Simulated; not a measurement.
This run works on a generated trial structure, not on a known crystal.

Input and command of a plane-wave DFT calculation:

```yaml
crystal:
  lattice:
    - [4.12249046, 0.0, 0.0]
    - [0.0, 4.73254641, 0.0]
    - [0.0, 0.0, 4.89974842]
  atoms:
    - { symbol: Na, position: [0.0, 0.15122233, 0.32556931] }
    - { symbol: Na, position: [0.5, 0.84877767, 0.82556931] }
    - { symbol: S, position: [0.0, 0.76115992, 0.59374075] }
    - { symbol: S, position: [0.5, 0.23884008, 0.09374075] }
basis:
  ecutwfc: 420
kpoints:
  mp_grid: { grid: [5, 4, 4] }
hamiltonian:
  xc: pbe
scf:
  occupations: { method: gaussian, width: 0.2 }
  lower_state_search: "off"
output:
  forces: true
  stress: true
  eigenvalues: true
relax:
  adjacent_minimum: "off"
  f_tol: 0.08
  max_steps: 16
  cell: { stress_tol: 0.8 }
```

```bash
dft run input.yaml --threads 1 --pin off --max-ram 2560MiB --backend cpu --events-out ev --progress --plain --runs-dir out
```

Processor: Intel(R) Xeon(R) Platinum 8259CL CPU @ 2.50GHz (Skylake/Cascade Lake), 1 thread, on a host shared with other jobs.

Task: Estimate time, memory and problem size.

Result: About 2 min, peak memory 0.43 GiB. It solves 19 bands at 27 k points (after reduction by symmetry) with about 1481 plane waves (on the last cell), in 99 SCF iterations over 14 ionic steps.
